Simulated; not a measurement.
This ZrC structure is the end of a relaxation. The cell was found from a structure generator's guess, not taken from experiment.

Computed with an electronic-structure code, DFT PBE, scalar-relativistic, plane waves, PAW. Cutoff 420 eV, Γ-centred mesh, Gaussian smearing, no spin polarisation.

```cif
data_structure
_symmetry_space_group_name_H-M 'P 1'
_symmetry_Int_Tables_number 1
_cell_length_a 3.2698
_cell_length_b 3.2698
_cell_length_c 2.9401
_cell_angle_alpha 90.000
_cell_angle_beta 90.000
_cell_angle_gamma 120.000
_cell_volume 27.22
loop_
_atom_site_label
_atom_site_type_symbol
_atom_site_fract_x
_atom_site_fract_y
_atom_site_fract_z
_atom_site_occupancy
Zr1 Zr 0.66667 0.33333 0.00000 1
C1 C 0.33333 0.66667 0.50000 1
```

The zero of energy is the elements' standard structures at the same level; no fitted shifts are applied.

**Question.** What space group does it have?

**Answer.** P-6m2 (No. 187), the tungsten carbide type. Conventional cell: a = 3.270 Å, c = 2.940 Å. Zr is surrounded by 6 C at 2.39 Å and 2 Zr at 2.94 Å; C is surrounded by 6 Zr at 2.39 Å.

**Question.** What is its formation energy per atom?

**Answer.** −0.13 eV/atom.

**Question.** Is it a metal?

**Answer.** Yes, bands cross the Fermi level on the 18×18×18 mesh.

**Question.** From what recipe could a structure generator have reached it?

**Answer.** One such recipe: 6-connected net, two elements alternating (P-6m2, No. 187). Other recipes can lead to the same cell.

The last run used an 18×18×18 mesh for its 2-atom cell and Gaussian smearing of 0.10 eV. The reference form of C is held partly by dispersion forces, which this level lacks. Symmetry constrained the relaxation, so the result can be a saddle point. Another cell of ZrC relaxed alike, in P6_3/mmc, lies 0.43 eV/atom lower, so this cell isn't the stable form at this level.

Wall times, where recorded: PBE single point (2 runs, 2 atoms), 7.6 to 17 s each; PBE cell relaxation (3 runs, 2 to 8 atoms), 41 s to 4.3 min each. They ran on one thread of Intel Xeon at 2.5 GHz (Skylake/Cascade Lake). Launch command: `dft run input.yaml --threads 1 --pin off --max-ram 2560MiB --backend cpu --events-out ev --progress --plain --runs-dir out`. This isn't a like-for-like benchmark. The hosts were shared, so the times are rough. The program was a development build.
